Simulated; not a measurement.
TiO:

```
CELL_PARAMETERS angstrom
0.00000 2.46929 2.46929
2.46929 0.00000 2.46929
2.46929 2.46929 0.00000
ATOMIC_POSITIONS crystal
Ti 0.00000 0.00000 0.00000
O 0.25000 0.25000 0.25000
```

The cell comes from a database or a generator and needn't be the stable form of this composition.

* Program: an electronic-structure code
* Task: relaxation of cell and atoms
* Functional: HF
* Potentials or basis: built-in PAW
* Cutoff: 420 eV (not typed: the program's choice for these potentials)
* k mesh: 5 × 5 × 5
* Occupations: fermi-dirac, width 0.05 eV
* Spin: no spin polarisation

At the start: volume 15.06 Å³/atom.

Where does the relaxation end?

It ends after 8 steps and the volume is 12.34 Å³/atom (-18.0 %); space group F-43m (No. 216, to 0.05 Å).

The path:
| step | energy change (eV) | largest force (eV/Å) | volume (Å³) |
| --- | --- | --- | --- |
| 1 | 0.0000 | 0.0000 | 30.11 |
| 2 | -0.5556 | 0.0000 | 25.92 |
| 3 | -0.5912 | 0.0000 | 24.28 |
| 4 | -0.5957 | 0.0000 | 24.73 |
| 5 | -0.5958 | 0.0000 | 24.70 |
| 6 | -0.5914 | 0.0000 | 24.70 |
| 7 | -0.5915 | 0.0000 | 24.69 |
| 8 | -0.5915 | 0.0000 | 24.69 |

Final structure:
```
Ti O
1.0
     0.00000    2.31111    2.31111
     2.31111    0.00000    2.31111
     2.31111    2.31111    0.00000
Ti O
1 1
Direct
  0.00000 0.00000 0.00000
  0.25000 0.25000 0.25000
```

Caveat: the k mesh is coarse (spacing up to 0.44 Å⁻¹), so the values aren't converged, least of all with exact exchange; the volume moved by over 15 %; the plane-wave basis is chosen anew once the cell has moved, so the energies of steps on either side of that aren't comparable; the PAW data sets come from PBE, with cores solved anew for the run's functional, which leaves a small shift of forces and pressure.

Time and hardware: the HF cell relaxation behind this (2 atoms in its input) took 3.3 min of wall time on one NVIDIA H100 GPU, with 2 threads of AMD EPYC 7R13 (Zen 3). The host was shared, and the program was a development build.
